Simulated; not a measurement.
**Structures of Sc3I: which is lowest?**

Plane-wave DFT with scalar-relativistic PAW potentials, cutoff 420 eV, Γ-centred meshes chosen by cell and gap, Gaussian smearing with energies taken to zero width. Every cell was relaxed (cell and atoms) in a run of its own, within the symmetry of its start. Functional: PBE.

Relaxed structures (starts from databases or built by putting these elements on another compound's sites):
A. I4/mmm, 4 atoms in the computed cell, a = 4.408 Å, c = 9.954 Å; sites (symmetry × multiplicity) Sc -4m2 × 4 + 4/mmm × 2, I 4/mmm × 2; start: built
B. R-3c, 8 atoms in the computed cell, a = 6.738 Å, c = 16.827 Å; sites (symmetry × multiplicity) Sc .2 × 18, I -3. × 6; start: built

**Question.** Rank them by energy. Could pressure change the order?

**Answer.**
| structure | group | E − E(lowest) (meV/atom) | V (Å³/atom) | gap on mesh (eV) |
| --- | --- | --- | --- | --- |
| A | I4/mmm | 0.0 | 24.18 | 0.00 |
| B | R-3c | 54 | 27.57 | 0.00 |

A is lowest, 54 meV/atom under B. The lowest is also the densest of these, so pressure wouldn't bring one of the others in at first order. Other structures may lie lower than all of these, and vibrations aren't counted.

Spin-orbit coupling is left out, which matters for the bands of heavy elements.

Of two timed runs behind this (PBE cell relaxation; inputs of 4 to 8 atoms), the shorter took 84 s of wall time and the longer 2.6 min, on one thread of Intel Xeon 6975P-C (Granite Rapids). Launch command: `dft run input.yaml --threads 1 --pin off --max-ram 2560MiB --backend cpu --events-out ev --progress --plain --runs-dir out`. The hosts were shared, and the program was a development build.
